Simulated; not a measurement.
**Pressure against volume: FeN**

```
Fe N
1.0
     0.00000    2.11169    2.11169
     2.11169    0.00000    2.11169
     2.11169    2.11169    0.00000
Fe N
1 1
Direct
  0.00000 0.00000 0.00000
  0.25000 0.25000 0.25000
```

The conventional cell has a = 4.223 Å, b = 4.223 Å, c = 4.223 Å, α = 90.00°, β = 90.00°, γ = 90.00°. Fe (atom 1) is surrounded by 4 N at 1.83 Å. N (atom 2) is surrounded by 4 Fe at 1.83 Å.

The structure comes from a relaxation in the same program, started in the zincblende type, and has space group F-43m. Whether it is a known phase or the ground state wasn't checked.

All numbers are computed: DFT, PBE, all-electron LAPW, scalar-relativistic; DFT, PBE, PAW with the program's default frozen-core files, scalar-relativistic.

For LAPW: a Γ-centred 13×13×13 k mesh, Fermi–Dirac smearing of 0.05 eV, basis error target 0.5 meV/atom, spin-polarised from start moments Fe1 3 μB (the moments died away, and the run ended non-magnetic). PAW takes a cutoff of 420 eV at this cell. The runs share mesh, smearing and spin set-up. Plane-wave (PAW) pressures include the program's estimate of the Pulay term.

The cell above is scaled evenly, with fractional coordinates and shape held.

| V/V(cell) | V (Å³/atom) | P, LAPW (GPa) | P, PAW (GPa) |
| --- | --- | --- | --- |
| 0.9600 | 9.040 | ? | ? |
| 0.9800 | 9.228 | 5.58 | 5.73 |
| 1.0000 | 9.416 | -0.13 | 0.00 |
| 1.0200 | 9.605 | -5.26 | -5.15 |
| 1.0400 | 9.793 | -9.87 | -9.77 |

(1) Fill in the row V/V(cell) = 0.9600.

(2) What do Birch–Murnaghan fits to the pressures give?

## Answers

(1) P, LAPW (GPa) = 11.94, P, PAW (GPa) = 12.10.

(2) LAPW: V0 = 9.41 Å³/atom, B0 = 271 GPa, B0′ = 4.4; PAW: V0 = 9.42 Å³/atom, B0 = 271 GPa, B0′ = 4.4.

Run times: 10 timed runs behind this (inputs of 2 atoms) took 11 s to 1.9 min of wall time each (median 60 s), on one thread of Arm Neoverse V1. Launch command: `dft run input.yaml --threads 1 --pin off --max-ram 3072MiB --backend cpu --events-out ev --progress --plain --runs-dir out`. The hosts were shared, so the times are rough. The program was a development build.
